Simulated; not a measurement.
Structure: ZnGeO₃ built on the LiNbO3 prototype, at its r2SCAN minimum. It is trigonal, R3c (No. 161); a = 5.016 Å, c = 13.052 Å in the conventional setting, 9.48 Å³ an atom. Zn has 6 O at 1.97–2.28 Å; Ge has 6 O at 1.87–1.95 Å; O has 2 Ge at 1.87–1.95 Å and 2 Zn at 1.97–2.28 Å.

```
CELL_PARAMETERS angstrom
2.50792 1.44795 4.35065
-2.50792 1.44795 4.35065
0.00000 -2.89590 4.35065
ATOMIC_POSITIONS crystal
Zn 0.77171 0.77171 0.77171
Zn 0.27171 0.27171 0.27171
Ge 0.49538 0.49538 0.49538
Ge 0.99538 0.99538 0.99538
O 0.62246 0.22333 0.85912
O 0.85912 0.62246 0.22333
O 0.12246 0.35912 0.72333
O 0.22333 0.85912 0.62246
O 0.72333 0.12246 0.35912
O 0.35912 0.72333 0.12246
```

The questions ask for values computed with a plane-wave code on this geometry. All values are calculated for a non-magnetic cell, which may be hypothetical.

Question: Is there a gap with PBE, and of what kind?

Answer: PBE gives a direct gap of 1.83 eV at Γ.

Question: Estimate the gap with r2SCAN on 6×6×6.

Answer: The r2SCAN gap is direct at Γ: 2.46 eV. The gap differs by +0.63 eV from PBE's.

Question: What does HSE06 give for the gap (4×4×4 mesh)?

Answer: HSE06 gives a direct gap of 3.68 eV at Γ. The gap differs by +1.85 eV from PBE's.

Question: Estimate the gap with PBE0 on 4×4×4.

Answer: With PBE0 the gap is 4.40 eV and direct, at Γ. The gap differs by +2.57 eV from PBE's.

Spin-orbit coupling is left out.

The meshes of the hybrids are coarse, so their gaps aren't converged to the digits shown.

Run times: 6 timed runs behind this (inputs of 10 atoms) took 13 to 82 s of wall time each (median 59 s), on 2 threads of AMD EPYC 7R13 (Zen 3), plus one NVIDIA H100 GPU for 2 of the runs. Of these: PBE band structure, 13 s on 2 threads; r2SCAN relaxation, 82 s on 2 threads. Each time covers all that its run computed. The hosts were shared, so the times are rough. The program was a development build.
